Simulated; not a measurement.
The cell of TaS2 is invented: sheets of the PdN2 type stacked in turn (Cmmm, No. 65) (elements of the layers in order: TaS2 (PdN2 type), TaS2 (PdN2 type)). A sheet's type names the database crystal that the layer was cut from.

```xyz
3
Lattice="3.5767 -3.7800 0.0000 3.5767 3.7800 0.0000 0.0000 0.0000 4.2189" Properties=species:S:1:pos:R:3 pbc="T T T"
Ta    0.0000    0.0000    0.0000
S     2.7663    0.0000    0.0000
S     4.3871    0.0000    0.0000
```

Computed with DFT PBE+D3(BJ), scalar-relativistic, plane waves, PAW. Cutoff 420 eV, Gaussian smearing, Γ-centred meshes. Cell and atoms relax first on a coarse mesh and then on a finer one. In between, the cell is made exact in the group found at 0.06 Å. In metals the finer mesh still leaves noise of several meV/atom or more. The steps can't lower the symmetry of their start. No spin polarisation.

A guess keeps its type if space group and coordination stay and the shape of the cell changes little (axis ratios within about 15 %, angles within 6°); the volume may change.

Task: Does it keep its structure type, or change into something else?

Result: It doesn't keep its type. The symmetry goes from Cmmm (No. 65) to P6/mmm (No. 191). The volume per atom shrinks by 55.4 %, from 38.0 to 17.0 Å³. The shortest distance goes from 1.62 Å (S–S) to 2.56 Å (Ta–S and S–S). Counting neighbours within 15 % of an atom's shortest distance, the start has S 1, Ta 2 and the end S 6, Ta 6. In detail, at the end Ta is surrounded by 6 S at 2.56 Å and 2 Ta at 3.00 Å; S has 3 S at 2.56 Å, 3 Ta at 2.56 Å and 2 S at 3.00 Å.

```
CELL_PARAMETERS angstrom
4.42583 0.00000 0.00000
-2.21292 3.83288 0.00000
0.00000 0.00000 2.99799
ATOMIC_POSITIONS crystal
Ta 0.00000 0.00000 0.00000
S 0.66667 0.33333 0.00000
S 0.33333 0.66667 0.00000
```

The last run used a 12×12×16 mesh (in the run's order of axes) for its 3-atom cell and Gaussian smearing of 0.10 eV. Spin–orbit coupling, which can matter for Ta, is left out. An odd number of electrons in the primitive cell allows no gap without spin; a larger cell or a magnetic state could open one. The cell is a metal run without spin; a magnetic state may lie lower. A structure relaxed within its symmetry needn't be a true minimum.

Wall time of the runs with 3 atoms in the input, where recorded: PBE+D3(BJ) single point, 2.5 s; PBE+D3(BJ) cell relaxation (3 runs), 5.8 to 80 s each. They ran on one thread of Arm Neoverse V2. Launch command: `dft run input.yaml --threads 1 --pin off --max-ram 2048MiB --backend cpu --events-out ev --progress --plain --runs-dir out`. Each time covers all that its run computed. The hosts were shared, and the program was a development build.
